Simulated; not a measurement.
## Lattice vibrations of Cs2Hg at Γ

Computed with DFT PBE, scalar-relativistic, plane waves, PAW. Plane waves to 420 eV; Γ-centred k mesh 8×8×8; Fermi-Dirac smearing of 0.15 eV. No spin polarisation. Phonons by linear response, acoustic sum rule imposed.

The cell, relaxed at this level:
```xyz
3
Lattice="0.0000 4.7307 4.7307 4.7307 0.0000 4.7307 4.7307 4.7307 0.0000" Properties=species:S:1:pos:R:3 pbc="T T T"
Cs    7.0961    7.0961    7.0961
Cs    2.3654    2.3654    2.3654
Hg    0.0000    0.0000    0.0000
```

The structure comes from a generated guess, relaxed at this level; another structure or a mixture of phases may lie lower. In a metal, frequencies depend on the k mesh and the smearing, soft modes most. Spin–orbit coupling is left out, which matters for heavy elements.

**Question.** Is this structure stable against zone-centre distortions?

**Answer.** Yes, at Γ: no optical mode is imaginary. Strains and other wave vectors aren't tested by this run.

**Question.** List the optical modes at Γ (i marks imaginary ones).

**Answer.**
```json
{"frequency (THz)": "1.07", "degeneracy": "3"}
{"frequency (THz)": "1.30", "degeneracy": "3"}
```

Time and hardware: the PBE phonon run behind this took 98 s of wall time on one thread of Arm Neoverse V1, with a peak memory of 1.4 GiB. The command was `dft run input.yaml --threads 1 --pin off --max-ram 2048MiB --backend cpu --events-out ev --progress --plain --runs-dir out`. The host was shared, so the time is rough. The program was a development build.
